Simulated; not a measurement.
# Photoemission of C(111) with Li

Aim: core-level components, unfolded bands and work function of C(111) with Li.

Calculated with an electronic-structure code; DFT, PBE, plane-wave PAW, scalar-relativistic; PAW set soft_1.

Report form: the programs' logs are mostly left out.

**1. Set-up**

The cell holds 32 atoms: 4 Li, 24 C and 4 H. Cell: a = 5.044 Å, b = 5.044 Å, c = 21.734 Å, α = 90.0°, β = 90.0°, γ = 60.0°. It derives from C. How the cell was made: terminated face; group: Li; share of top atoms: 1; rest: H; oxygen in back bonds: 0; lower face: H. Regions: ad, 4 atoms (4 Li); L1, 4 atoms (4 C); L2, 4 atoms (4 C); L3, 4 atoms (4 C); mid, 4 atoms (4 C); rest, 12 atoms (8 C and 4 H). Vacuum lies along c.

**2. Relaxing the atoms**

Levels and vacuum steps follow bond lengths, so the atoms are relaxed first. 12 atoms are held to stand for the bulk. A dipole correction cancels the field between unlike faces.

input.yaml

```yaml
crystal:
  lattice:
    - [5.044499777, 0.0, 0.0]
    - [2.5222498885, 4.3686649563, 0.0]
    - [0.0, 0.0, 21.7336689229]
  atoms:
    - { symbol: Li, position: [0.0, 0.0, 0.677919084] }
    - { symbol: Li, position: [0.5, 0.0, 0.677919084] }
    - { symbol: Li, position: [0.0, 0.5, 0.677919084] }
    - { symbol: Li, position: [0.5, 0.5, 0.677919084] }
    - { symbol: C, position: [0.0, 0.0, 0.58635608] }
    - { symbol: C, position: [0.5, 0.0, 0.58635608] }
    - { symbol: C, position: [0.0, 0.5, 0.58635608] }
    - { symbol: C, position: [0.5, 0.5, 0.58635608] }
[... 20 atom lines left out ...]
    - { symbol: H, position: [0.0, 0.0, 0.322080916] }
    - { symbol: H, position: [0.5, 0.0, 0.322080916] }
    - { symbol: H, position: [0.0, 0.5, 0.322080916] }
    - { symbol: H, position: [0.5, 0.5, 0.322080916] }
kpoints:
  mp_grid: { grid: [6, 6, 1] }
scf:
  occupations: { method: fermi_dirac, width: 0.02 }
  n_extra_bands: 23
hamiltonian:
  xc: pbe
  pseudopotentials: { kind: paw, paw: { folder: soft_1 } }
output:
  forces: true
  write_potential: true
  volumetric_format: []
efield:
  axis: 3
  dipole_correction: true
relax:
  f_tol: 0.03
  max_steps: 70
  constraints: [{ sites: [20, 21, 22, 23, 24, 25, 26, 27, 28, 29, 30, 31] }]
```

On the command line:

```console
> dft run input.yaml --threads 4 --pin off --max-ram 11264MiB --backend cpu --events-out ev --progress --plain --runs-dir out
```

The job ended after 46 s (4 threads of Arm Neoverse V1, shared host; peak memory 1.1 GiB; 2.9 min of CPU time).

Relaxation path:

```
step  energy less that of the first step (eV)  largest force component (eV/Å)
   1                                   0.0000                          2.6647
   2                                  -0.5265                          1.6498
   3                                  -0.6828                          0.6209
   4                                  -0.7695                          0.2915
   5                                  -0.7776                          0.0478
   6                                  -0.7780                          0.0117
```

Forces are held to the 24 operations that the run works with; a distortion that breaks them can't arise in this run.

The atoms that moved most (Å):

| atom | dx | dy | dz | length |
| --- | --- | --- | --- | --- |
| C12 | 0.000 | 0.000 | 0.076 | 0.076 |
| C11 | 0.000 | 0.000 | 0.076 | 0.076 |
| C10 | 0.000 | 0.000 | 0.076 | 0.076 |
| C9 | 0.000 | 0.000 | 0.076 | 0.076 |
| Li1 | 0.000 | 0.000 | 0.074 | 0.074 |
| Li2 | 0.000 | 0.000 | 0.074 | 0.074 |
| Li3 | 0.000 | 0.000 | 0.074 | 0.074 |
| Li4 | 0.000 | 0.000 | 0.074 | 0.074 |

This step gave:

| Property | Result |
| --- | --- |
| free energy | -6895.5425 eV |
| Fermi energy | 2.363 eV |
| symmetry operations | 24 |
| gap on the k-mesh | 0.4036 eV |
| ionisation potential, upper face | 4.142 eV |
| upper vacuum level less the lowest empty level (Kohn–Sham affinity) | 3.738 eV |
| ionisation potential, lower face | 2.791 eV |

The relaxation ends 24 meV an atom lower, with a largest force component of 0.012 eV/Å on the free atoms.

**3. Bands by layer**

This is the main run. States are solved along the surface zone's path and weighed by where they lie along the normal, since photoemission sees the top layers. The cell holds 4 small cells, so the bands are unfolded.

input.yaml

```yaml
crystal:
  lattice:
    - [5.044499777, 0.0, 0.0]
    - [2.5222498885, 4.3686649563, 0.0]
    - [0.0, 0.0, 21.7336689229]
  atoms:
    - { symbol: Li, position: [0.0, 0.0, 0.681311385] }
    - { symbol: Li, position: [0.5, 0.0, 0.681311385] }
    - { symbol: Li, position: [0.0, 0.5, 0.681311385] }
    - { symbol: Li, position: [0.5, 0.5, 0.681311385] }
    - { symbol: C, position: [0.0, 0.0, 0.5838945641] }
    - { symbol: C, position: [0.5, 0.0, 0.5838945641] }
    - { symbol: C, position: [0.0, 0.5, 0.5838945641] }
    - { symbol: C, position: [0.5, 0.5, 0.5838945641] }
[... 20 atom lines left out ...]
    - { symbol: H, position: [0.0, 0.0, 0.322080916] }
    - { symbol: H, position: [0.5, 0.0, 0.322080916] }
    - { symbol: H, position: [0.0, 0.5, 0.322080916] }
    - { symbol: H, position: [0.5, 0.5, 0.322080916] }
kpoints:
  mp_grid: { grid: [6, 6, 1] }
scf:
  occupations: { method: fermi_dirac, width: 0.02 }
  n_extra_bands: 23
hamiltonian:
  xc: pbe
  pseudopotentials: { kind: paw, paw: { folder: soft_1 } }
output:
  forces: true
  write_potential: true
  volumetric_format: []
  dos:
    projected:
      site_lists:
        adsorbate: [0, 1, 2, 3]
        layer_1: [4, 5, 6, 7]
        layer_2: [8, 9, 10, 11]
        layer_3: [12, 13, 14, 15]
        middle: [16, 17, 18, 19]
        other_layers: [20, 21, 22, 23, 24, 25, 26, 27, 28, 29, 30, 31]
    de: 0.05
    e_range: [-30, 12]
    method: { smearing: { sigma: 0.12, scheme: gaussian } }
  eigenstates:
    kpoints:
      - [0.33333333, -0.33333333, 0.0]
      - [0.25, -0.375, 0.0]
      - [0.16666667, -0.41666667, 0.0]
      - [0.08333333, -0.45833333, 0.0]
      - [0.0, 0.5, 0.0]
      - [-0.08333333, 0.45833333, 0.0]
      # [... 29 more points ...]
      - [0.25, 0.5, 0.0]
      - [0.29166667, -0.41666667, 0.0]
    e_range: [-8.0, 6.0]
    unfold:
      supercell_matrix: [[2, 0, 0], [0, 2, 0], [0, 0, 1]]
      layers:
        axis: 3
        edges: [0.138035, 0.424818, 0.424918, 0.575594, 0.575694, 0.865355]
efield:
  axis: 3
  dipole_correction: true
```

Wall time 89 s (4 threads); peak memory 1.8 GiB; 5.9 min of CPU time.

Numbers from this step:

- Fermi energy: 2.361 eV
- zero of energy: valence-band maximum
- share of occupied states in no projected shell: 0.0056 of the occupied states in the window

A(k,E), total over k along the path and E. Zero: valence-band maximum.

Ten even steps from '0' (0.02 eV⁻¹) to '9' (3.24 eV⁻¹), each cell a mean:
```
002100001321112320000000012200
000210000023333100000112231000
000022000000110000002332110000
000002321100000011232100000000
000000123332223333210000000000
222221100123332110011122222222
222223321012321001333322222222
000000123236874233210000000000
000000001497778731000000000000
000000001569997441000000000000
000000003455445523200000000000
000000024455775542320000000000
000001243644236444233211000000
000133345451013655643344310000
012311367753224575356444543210
332101544422222345313554332333
222115333200000213431122332122
533354444100000023234221233445
421155322000000021324665444234
122344541000000003332134545520
003524340000000003330012342200
003332443100000024430023354110
```
Columns: k along the path (Å⁻¹) from 0 to 3.93; rows upwards: E (eV) from -7.47 to 2.74.

A(k,E), top over k along the path and E. Zero: valence-band maximum.

Values in eV⁻¹, 12 rows by 16 columns, each cell a mean:
```
0.07 0.61 0.23 0.05 0.04 0.06 0.08 0.08 0.05 0.04 0.06 0.17 0.34 0.64 0.55 0.07
0.04 0.11 0.68 0.42 0.12 0.07 0.06 0.06 0.08 0.15 0.55 0.76 0.63 0.32 0.08 0.04
0.13 0.15 0.20 0.43 0.52 0.45 0.39 0.42 0.49 0.57 0.36 0.17 0.16 0.16 0.15 0.13
0.56 0.53 0.53 0.63 0.36 0.18 0.34 0.25 0.19 0.51 0.59 0.54 0.53 0.53 0.54 0.56
0.05 0.05 0.06 0.12 0.57 0.97 0.97 1.00 0.88 0.36 0.10 0.06 0.06 0.05 0.05 0.05
0.02 0.02 0.02 0.04 0.21 0.52 0.65 0.63 0.36 0.18 0.05 0.03 0.03 0.02 0.02 0.02
0.01 0.02 0.03 0.13 0.31 0.28 0.13 0.17 0.31 0.21 0.19 0.08 0.05 0.03 0.02 0.01
0.03 0.08 0.14 0.25 0.35 0.19 0.09 0.11 0.30 0.31 0.29 0.24 0.24 0.17 0.07 0.03
0.22 0.13 0.09 0.28 0.24 0.14 0.16 0.15 0.18 0.18 0.14 0.28 0.30 0.21 0.16 0.22
0.09 0.13 0.31 0.21 0.12 0.02 0.02 0.02 0.04 0.18 0.10 0.11 0.09 0.21 0.14 0.10
0.04 0.12 0.27 0.27 0.06 0.01 0.01 0.01 0.02 0.16 0.21 0.16 0.19 0.22 0.22 0.03
0.01 0.22 0.17 0.21 0.14 0.02 0.01 0.01 0.06 0.20 0.15 0.03 0.05 0.08 0.13 0.04
```
Columns: k along the path (Å⁻¹) from 0 to 3.93; rows upwards: E (eV) from -7.47 to 2.74.

A(k,E), middle over k along the path and E. Zero: valence-band maximum.

Ten even steps from '0' (0.01 eV⁻¹) to '9' (1.53 eV⁻¹), each cell a mean:
```
000000000000000000000000000000
000000000000000000000000000000
000000000000000000000000000000
000000111000000000110000000000
000000012222122222100000000000
111111000012221100001111111111
111112100002321000122222111111
000000001027884111100000000000
000000000265456520000000000000
000000001555565441000000000000
000000003454434424200000000000
000000025357995532331000000000
000001243656237453234211000000
000133345461113764533455310000
012311366752224576345444553210
453101644521222346312444332344
322115333200000223531122232123
432355345100000033235321223444
210144332000000021334776443222
012343542000000003231135644410
003624340000000003330011342200
003232452100000013330022253110
```
Columns: k along the path (Å⁻¹) from 0 to 3.93; rows upwards: E (eV) from -7.47 to 2.74.

A(k,E), bottom over k along the path and E. Zero: valence-band maximum.

Values in eV⁻¹, 12 rows by 16 columns, each cell a mean:
```
0.00 0.00 0.01 0.03 0.27 0.70 0.64 0.67 0.61 0.10 0.02 0.01 0.01 0.01 0.01 0.00
0.00 0.00 0.01 0.02 0.05 0.11 0.19 0.16 0.08 0.03 0.02 0.01 0.01 0.01 0.00 0.00
0.00 0.01 0.01 0.03 0.08 0.16 0.21 0.19 0.12 0.05 0.02 0.01 0.01 0.01 0.01 0.00
0.01 0.01 0.02 0.04 0.04 0.08 0.28 0.18 0.06 0.04 0.03 0.03 0.03 0.02 0.01 0.01
0.00 0.01 0.01 0.02 0.06 0.34 0.66 0.53 0.21 0.05 0.02 0.01 0.01 0.01 0.01 0.00
0.01 0.01 0.02 0.03 0.19 0.62 0.69 0.75 0.42 0.19 0.04 0.02 0.02 0.01 0.01 0.01
0.01 0.02 0.06 0.17 0.45 0.65 0.56 0.61 0.56 0.34 0.24 0.10 0.06 0.03 0.02 0.01
0.03 0.14 0.33 0.43 0.76 0.59 0.19 0.31 0.79 0.67 0.66 0.41 0.36 0.24 0.09 0.03
0.15 0.22 0.13 0.49 0.59 0.39 0.31 0.31 0.48 0.46 0.34 0.60 0.62 0.42 0.23 0.15
0.67 0.43 0.47 0.48 0.38 0.06 0.03 0.04 0.17 0.35 0.33 0.36 0.25 0.40 0.41 0.67
0.50 0.36 0.58 0.56 0.23 0.02 0.01 0.02 0.07 0.35 0.38 0.44 0.58 0.59 0.71 0.52
0.06 0.43 0.43 0.53 0.30 0.04 0.01 0.01 0.11 0.47 0.26 0.13 0.56 0.73 0.35 0.09
```
Columns: k along the path (Å⁻¹) from 0 to 3.93; rows upwards: E (eV) from -7.47 to 2.74.

Peaks of A(k,E) at the labelled points: for each region the eleven nearest the zero at most, each over 6 % of that point's highest, less those above the energy where the solved bands run out; weight and spread sum the levels within three half widths or 0.3 eV, so near peaks share levels. Peaks of the spectral function, the first 40 of 60 rows:

```csv
point,weight on,E (eV),A (1/eV),weight near the peak,rms spread of levels (eV)
K,total,-5.73,2.162,2,0.152
K,total,-5.51,2.191,2,0.152
K,total,-4.61,1.722,1,0
K,total,-0.05,1.605,1,0
K,top,-4.61,0.435,0.268,0
K,top,-0.05,1.11,0.693,0
K,middle,-5.47,1.001,0.685,0.119
K,middle,-4.61,1.133,0.68,-
K,middle,-0.05,0.481,0.3,0
K,bottom,-5.77,1.559,1.244,0.14
K,bottom,-4.65,0.155,0.052,0
Γ,total,-4.23,1.674,1,0
Γ,total,-2.51,3.422,2,0
Γ,total,-1.47,5.078,3,0.003
Γ,total,-0.61,3.54,2,0
Γ,total,0.39,1.819,1,0
Γ,total,2.13,1.718,1,0
Γ,top,-4.23,0.351,0.21,0
Γ,top,-2.49,0.206,0.07,0
Γ,top,-1.47,2.156,1.324,0.003
Γ,top,-0.63,0.823,0.43,-
Γ,top,0.39,0.765,0.446,-
Γ,middle,-4.23,0.646,0.381,0
Γ,middle,-2.51,2.123,1.29,0
Γ,middle,-1.47,1.363,0.748,0.001
Γ,middle,-0.61,1.907,1.132,0
Γ,middle,0.39,0.655,0.352,0
Γ,bottom,-4.23,0.675,0.409,0
Γ,bottom,-2.51,1.091,0.64,0
Γ,bottom,-1.49,1.552,0.924,0.001
Γ,bottom,-0.61,0.801,0.436,0
Γ,bottom,0.39,0.384,0.199,0
Γ,bottom,2.13,1.263,0.777,0
M,total,-7.21,1.716,1,0
M,total,-6.19,2.229,2,0.151
M,total,-5.97,2.224,2,0.151
M,total,-4.65,1.955,2,0.243
M,total,-4.19,2.015,2,0.243
M,total,-3.55,1.823,1,0
M,total,-0.05,1.629,1,0
```

The DOS has structure finer than the step of the table below, so its rows give means over 1 eV, whole bins alone (the curve runs from -22.7 to 6.41 eV). Peaks (eV: height): total -5.3: 16.3, -4.0: 19.7, -0.1: 17.8, 5.9: 14.2; C 2p -6.6: 11.7, -5.3: 15.1, -4.0: 17.7, 0.0: 13.9; C 2s -16.4: 3.53, -15.9: 4.09, -15.1: 4.15, -10.3: 3.63; H 1s -7.3: 0.965, -3.9: 1.10, 4.1: 0.954, 5.0: 1.28; Li 2s -0.6: 2.61, -0.2: 2.73, 1.1: 1.96, 1.6: 3.45.

* holds the states left over by the projection beside any projected weight of its own. Table of DOS by E, zero at the valence-band maximum; means over each step; values in states/eV/cell:

```
E (eV)  total    C 2p    C 2s     H 1s    Li 2s  Li 2p*
   -22      0       0       0        0        0       0
   -21  0.445  0.0658   0.362   0.0108  0.00348       0
   -20   1.32   0.362   0.921   0.0221  0.00589       0
   -19   2.10   0.679    1.35   0.0397   0.0184       0
   -18   2.39   0.882    1.44   0.0422   0.0143       0
   -17   2.78    1.03    1.67   0.0510   0.0156       0
   -16   4.46    1.69    2.65   0.0794   0.0178       0
   -15   4.39    1.75    2.53   0.0821  0.00637       0
   -14   3.17    1.35    1.74   0.0690  0.00276       0
   -13   3.09    1.50    1.46    0.114  0.00122       0
   -12   3.84    2.54    1.19   0.0702  0.00459  0.0185
   -11   6.01    3.91    1.82    0.224  0.00940  0.0439
   -10   4.11    2.64    1.26    0.179  0.00373  0.0231
    -9   4.14    3.11   0.864    0.140  0.00175  0.0207
    -8   8.00    6.61   0.952    0.371   0.0259  0.0435
    -7   7.31    6.01   0.826    0.420   0.0230  0.0311
    -6   9.36    8.23   0.549    0.538   0.0137  0.0314
    -5   8.30    7.66   0.402    0.203  0.00574  0.0216
    -4   12.2    11.0   0.433    0.633    0.103  0.0364
    -3   5.06    4.78   0.179   0.0678   0.0193  0.0163
    -2   2.59    2.47  0.0557  0.00331   0.0482  0.0108
    -1   2.79    1.26  0.0790   0.0212     1.37  0.0568
     0   6.41    4.52   0.389   0.0318     1.19   0.282
     1   3.54    1.76   0.174   0.0546    0.996   0.560
     2   3.81   0.421   0.111   0.0747     1.33    1.88
     3   2.26   0.233   0.110    0.321    0.110    1.49
     4   3.52   0.348   0.177    0.402  0.00119    2.59
     5   6.36    1.20   0.742    0.412   0.0188    3.98
```

This run's widths, added to any smearing of the DOS itself: Gaussian 0.1 eV, Lorentzian 0.2 eV plus 0.03 an eV of depth. Intensity against binding energy, zero at the valence-band maximum; values in % of the maximum within 13 eV:

| binding energy (eV) | 21.2 eV | 40.8 eV | 400 eV | 1486.7 eV | 8047.8 eV |
| --- | --- | --- | --- | --- | --- |
| 0 | 93.0 | 92.8 | 83.8 | 52.1 | 42.3 |
| 2 | 17.9 | 13.6 | 11.3 | 6.04 | 4.62 |
| 4 | 94.5 | 65.0 | 63.5 | 37.1 | 29.7 |
| 6 | 68.6 | 46.7 | 55.6 | 38.3 | 33.5 |
| 8 | 48.3 | 33.4 | 63.5 | 53.4 | 50.3 |
| 10 | 22.3 | 19.4 | 64.8 | 63.9 | 63.7 |
| 12 | - | 18.7 | 68.9 | 68.8 | 68.8 |
| 14 | - | 16.4 | 91.8 | 95.9 | 96.6 |
| 16 | - | 17.7 | 112 | 120 | 123 |
| 18 | - | 10.0 | 67.1 | 73.1 | 75.4 |
| 20 | - | 4.31 | 34.9 | 39.6 | 41.5 |
| 22 | - | 0.741 | 5.21 | 5.79 | 6.02 |

Maxima picked by a test of local sharpness, so broad peaks and shoulders can be missing; peaks within 0.45 eV of a curve's cut are left out. Valence peaks, by row, the first 40 of 64 rows:

| photon energy (eV) | binding energy (eV) | height (% of the maximum within 13 eV) | main shell | its share (%) |
| --- | --- | --- | --- | --- |
| 21.2 | 10.32 | 32.29 | C 2p | 85.87 |
| 21.2 | 9.266 | 24.96 | C 2p | 88.56 |
| 21.2 | 7.616 | 57.31 | C 2p | 91.98 |
| 21.2 | 6.066 | 69.11 | C 2p | 94.6 |
| 21.2 | 5.266 | 70.93 | C 2p | 96.29 |
| 21.2 | 4.016 | 95.05 | C 2p | 95.24 |
| 21.2 | 2.416 | 30 | C 2p | 98.05 |
| 21.2 | 1.516 | 22.96 | C 2p | 90.01 |
| 21.2 | 0.0661 | 100 | C 2p | 91.16 |
| 40.8 | 15.92 | 17.88 | C 2s | 54.97 |
| 40.8 | 14.87 | 20.01 | C 2s | 52.3 |
| 40.8 | 13.77 | 17.41 | C 2p | 50.1 |
| 40.8 | 11.32 | 26.91 | C 2p | 68.8 |
| 40.8 | 10.32 | 27.73 | C 2p | 71.31 |
| 40.8 | 9.316 | 20.98 | C 2p | 74.71 |
| 40.8 | 7.616 | 39.35 | C 2p | 85.82 |
| 40.8 | 6.066 | 47.11 | C 2p | 92.81 |
| 40.8 | 5.266 | 47.96 | C 2p | 94.47 |
| 40.8 | 4.016 | 65.44 | C 2p | 94.05 |
| 40.8 | 2.416 | 22.12 | C 2p | 95.81 |
| 40.8 | 1.516 | 18.74 | C 2p | 81.08 |
| 40.8 | 0.0661 | 100 | C 2p | 84.84 |
| 400 | 18.67 | 64.08 | C 2s | 96.26 |
| 400 | 15.92 | 112.9 | C 2s | 95.71 |
| 400 | 14.92 | 120.1 | C 2s | 95.34 |
| 400 | 13.77 | 95.64 | C 2s | 94.67 |
| 400 | 11.37 | 100 | C 2s | 88.55 |
| 400 | 10.32 | 96.44 | C 2s | 87.55 |
| 400 | 9.316 | 61.23 | C 2s | 85.11 |
| 400 | 7.616 | 75.65 | C 2s | 71.51 |
| 400 | 6.566 | 60.65 | C 2s | 60.71 |
| 400 | 6.216 | 59.15 | C 2s | 56.25 |
| 400 | 5.266 | 51.49 | C 2p | 52.59 |
| 400 | 4.016 | 64.11 | C 2p | 55.88 |
| 400 | 3.116 | 33.99 | C 2p | 56.9 |
| 400 | 0.0661 | 90.21 | C 2s | 50.09 |
| 1487 | 18.67 | 70.45 | C 2s | 99.14 |
| 1487 | 15.92 | 120.9 | C 2s | 99.03 |
| 1487 | 14.92 | 127.9 | C 2s | 98.96 |
| 1487 | 13.82 | 99.65 | C 2s | 98.8 |

From the valence-band maximum. The planar mean, electrostatic potential by z:

```csv
z (Å),"planar mean, electrostatic potential (eV)"
0.0,3.49
0.5,3.18
1.0,2.87
1.5,2.79
2.0,2.79
2.5,2.79
3.0,2.79
3.5,2.79
4.0,2.79
4.5,2.79
5.0,2.78
5.5,2.73
6.0,2.53
6.5,1.58
7.0,-1.62
7.5,-2.44
8.0,-14.4
8.5,-18.9
9.0,-8.22
9.5,-2.31
10.0,-13.3
10.5,-19.7
11.0,-9.10
11.5,-0.728
12.0,-10.2
12.5,-20.7
13.0,-8.99
13.5,2.07
14.0,1.32
14.5,-5.60
15.0,-7.45
15.5,-1.11
16.0,1.96
16.5,3.33
17.0,3.86
17.5,4.05
18.0,4.11
18.5,4.13
19.0,4.14
19.5,4.14
20.0,4.14
20.5,4.14
21.0,3.95
21.5,3.63
```

The intensity has structure finer than the step of the table below, so its rows give means over 1 eV, whole bins alone (the curve runs from -22.7 to 1.41 eV). Peaks (eV: height): C K -7.6: 64.5, -6.2: 77.1, -4.0: 99.8, -0.1: 56.2; C K, E along x -11.4: 34.1, -7.7: 58.7, -5.2: 83.3, -4.1: 80.9; C K, E along y -11.4: 34.1, -7.7: 58.7, -5.2: 83.3, -4.1: 80.9; C K, E along z -7.6: 77.1, -6.0: 89.4, -4.0: 138, -0.1: 154.

Shapes are the site's partial DOS without matrix elements, which overweights lines from ligand s bands. The intensity by emission energy less the core level's binding energy, zero at the valence-band maximum; means over each step; values in % of the unpolarised maximum:

```csv
emission energy less the core level's binding energy (eV),C K,"C K, E along x","C K, E along y","C K, E along z"
-22,0.514,0.530,0.530,0.482
-21,1.37,1.33,1.33,1.43
-20,3.21,3.49,3.49,2.66
-19,5.66,5.95,5.95,5.08
-18,7.98,8.75,8.75,6.43
-17,10.2,11.1,11.1,8.24
-16,13.1,14.5,14.5,10.3
-15,14.5,16.7,16.7,9.87
-14,13.6,16.1,16.1,8.71
-13,14.7,17.9,17.9,8.11
-12,23.5,26.6,26.6,17.2
-11,32.8,31.5,31.5,35.6
-10,25.6,25.5,25.5,26.0
-9,27.7,31.9,31.9,19.1
-8,54.3,52.0,52.0,58.7
-7,55.9,53.1,53.1,61.4
-6,73.5,70.4,70.4,79.6
-5,68.2,76.1,76.1,52.4
-4,87.4,75.2,75.2,112
-3,47.5,58.1,58.1,26.3
-2,22.4,31.6,31.6,4.10
-1,14.9,15.3,15.3,14.2
0,36.1,5.60,5.60,97.0
```

Sums over each group's atoms; left-over states aren't shared out by site. Site centres, by row:

```csv
group,element,shell,occupied states,centre of occupied part (eV),centre up to the window's top (eV)
adsorbate,Li,2s,2.895,-1.458,0.4395
layer 1,C,2s,4.087,-11.44,-10.52
layer 1,C,2p,12.83,-5.192,-4.279
layer 2,C,2s,3.742,-13.22,-12.07
layer 2,C,2p,12.18,-7.139,-6.575
layer 3,C,2s,3.858,-13.25,-11.25
layer 3,C,2p,11.96,-7.444,-6.197
middle,C,2s,3.757,-13.8,-11.82
middle,C,2p,12.2,-7.699,-6.767
other layers,C,2s,7.662,-13.83,-11.07
other layers,C,2p,24.69,-7.551,-6.333
other layers,H,1s,3.393,-8.046,-3.909
```

Shapes are the site's partial DOS without matrix elements, which overweights lines from ligand s bands. Emission peaks, by row:

```
          line  energy (eV)  height (%)
           C K       -11.27       33.55
           C K       -10.42       33.77
           C K       -7.616       64.59
           C K       -6.166       77.19
           C K       -5.266       74.93
           C K       -4.016         100
           C K       -1.616       19.91
           C K      -0.0661       56.69
C K, E along x       -11.37       34.13
C K, E along x       -10.37       31.24
C K, E along x       -7.666       58.72
C K, E along x       -6.366        73.8
C K, E along x       -5.216        83.6
C K, E along x       -4.066       81.04
C K, E along x       -3.216       67.41
C K, E along x       -1.666       28.01
C K, E along y       -11.37       34.13
C K, E along y       -10.37       31.24
C K, E along y       -7.666       58.72
C K, E along y       -6.366        73.8
C K, E along y       -5.216        83.6
C K, E along y       -4.066       81.04
C K, E along y       -3.216       67.41
C K, E along y       -1.666       28.01
C K, E along z       -14.92       10.41
C K, E along z       -10.52       39.61
C K, E along z       -7.566       77.32
C K, E along z       -6.016       89.78
C K, E along z       -3.966       138.5
C K, E along z      -0.0661       155.7
```

(Continued in part 2 of 2.)

[Logs are printed without paths, hosts, clocks, repeated set-up lines and the standing remarks that a program may print on its own settings, such as how far it seeks lower states.]

[Hosts, paths, dates, database ids (printed as entryN), source tags and the programs' standing remarks are cut or masked in the printed files.]

[Maps of the electrostatic potential energy from the program leave out the sawtooth potential of an applied field or a dipole correction, so their vacuum need not be flat; work functions include it.]
